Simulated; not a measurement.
Here is an unrelaxed guess for MnO₂.

The sheet is periodic along a and b; c holds vacuum.

```
CELL_PARAMETERS angstrom
3.10962 0.00000 0.00000
-1.55481 2.69301 0.00000
0.00000 0.00000 17.00000
ATOMIC_POSITIONS crystal
Mn 0.00000 0.00000 0.50000
O 0.66667 0.33333 0.43713
O 0.33333 0.66667 0.56287
```

These are results of DFT PBE, scalar-relativistic, plane waves, PAW, not measurements. Cutoff 420 eV; k points 6×6×1 on the computed 3-atom cell (Γ-centred); Gaussian smearing, width 0.10 eV; collinear spin from starting moments 4.0 0.0 0.0 μB.

The zero of energy is the elements' standard structures at the same level (O₂ as a molecule); no fitted shifts are applied.

Question: What does a single point on this coarse mesh give?

Answer: The largest force is 2.60 eV/Å, and the energy is −1.29 eV/atom against the elements. The shortest distance is 2.09 Å.

Question: How much does it gain on relaxing, and where does it end?

Answer: Relaxing gains about 0.34 eV/atom in 11 ionic steps and ends at −1.637 eV/atom on the finer mesh. The symmetry stays p-3m1 (No. 72). The area per atom shrinks by 14.4 %, from 2.8 to 2.4 Å². The shortest distance goes from 2.09 Å (Mn–O) to 1.92 Å (Mn–O). In-plane cell: a = 2.877 Å, b = 2.877 Å, γ = 120.0°, thickness 1.91 Å between the outermost nuclei. Mn at height 0.96 Å has 6 O at 1.92 Å; O at height 0.00 Å has 3 Mn at 1.92 Å.

The last run used collinear spin, a 12×12×1 mesh for its 3-atom cell and Gaussian smearing of 0.02 eV. No Hubbard U is applied to the 3d shell of Mn. The magnetic state reached may not be the lowest. The relaxation can't lower the symmetry of the start. A structure relaxed within its symmetry needn't be a true minimum.

Wall time of the runs with 3 atoms in the input, where recorded: PBE single point, 10 s; PBE cell relaxation (2 runs), 39 to 48 s each. They ran on one thread of Arm Neoverse V1. Launch command: `dft run input.yaml --threads 1 --pin off --max-ram 2048MiB --backend cpu --events-out ev --progress --plain --runs-dir out`. The times give a sense of scale, and aren't a controlled comparison. The hosts were shared with other jobs. The program was a development build.
